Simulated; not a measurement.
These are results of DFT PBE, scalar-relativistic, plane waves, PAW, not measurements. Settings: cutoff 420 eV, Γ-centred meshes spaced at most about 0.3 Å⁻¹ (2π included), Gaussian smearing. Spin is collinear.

All energies are static (0 K, no zero-point motion).

Compare these two cells of VMo3Se8, each relaxed at this level.

A. (parallel moments up to 0.9 μB)

```
CELL_PARAMETERS angstrom
3.32507 0.00000 0.00000
-1.66254 2.87960 0.00000
0.00000 0.00000 29.82242
ATOMIC_POSITIONS crystal
V 0.00000 0.00000 0.00000
Mo 0.33333 0.66667 0.24699
Mo 0.33333 0.66667 0.75301
Mo 0.00000 0.00000 0.50000
Se 0.00000 0.00000 0.30291
Se 0.00000 0.00000 0.80892
Se 0.33333 0.66667 0.05372
Se 0.33333 0.66667 0.55591
Se 0.00000 0.00000 0.19108
Se 0.00000 0.00000 0.69709
Se 0.33333 0.66667 0.94628
Se 0.33333 0.66667 0.44409
```

B. (parallel moments up to 0.9 μB)

```
CELL_PARAMETERS angstrom
3.32481 0.00000 0.00000
-1.66240 2.87937 0.00000
0.00000 0.00000 30.78262
ATOMIC_POSITIONS crystal
V 0.00000 0.00000 0.00000
Mo 0.00000 0.00000 0.75384
Mo 0.00000 0.00000 0.24616
Mo 0.00000 0.00000 0.50000
Se 0.33333 0.66667 0.80800
Se 0.33333 0.66667 0.30032
Se 0.66667 0.33333 0.94795
Se 0.66667 0.33333 0.44584
Se 0.66667 0.33333 0.05205
Se 0.66667 0.33333 0.55416
Se 0.33333 0.66667 0.69968
Se 0.33333 0.66667 0.19200
```

Problem. Which form is favoured at zero pressure, and by what margin per atom?

Solution. They are level within the accuracy (under 1 meV/atom apart). A has V and Mo ordered on 2H molybdenite sites, space group P-6m2 (No. 187), 23.8 Å³/atom and a gap of 0.11 eV on its mesh; B has space group P-6m2 (No. 187), 24.6 Å³/atom and a gap of 0.16 eV. Counting Se atoms around Mo and V (those within 1.25 times the shortest such distance or 1.15 times the sum of covalent radii, 1.27 where that leaves under three), A and B both have V 6, Mo 6. Both come from invented guesses.

Weakly bound directions are ill-defined at this level, which has no dispersion term (P-6m2 at 23.8 Å³/atom, P-6m2 at 24.6 Å³/atom), and this can change margins and order among such cells. Kohn–Sham gaps at this level usually fall short of measured ones. No Hubbard U is applied to the 3d shell of V. The magnetic state reached may not be the lowest. Cells relaxed within their symmetry can be saddle points. Some types were kept out of the candidates beforehand, so the set may lack a known form.
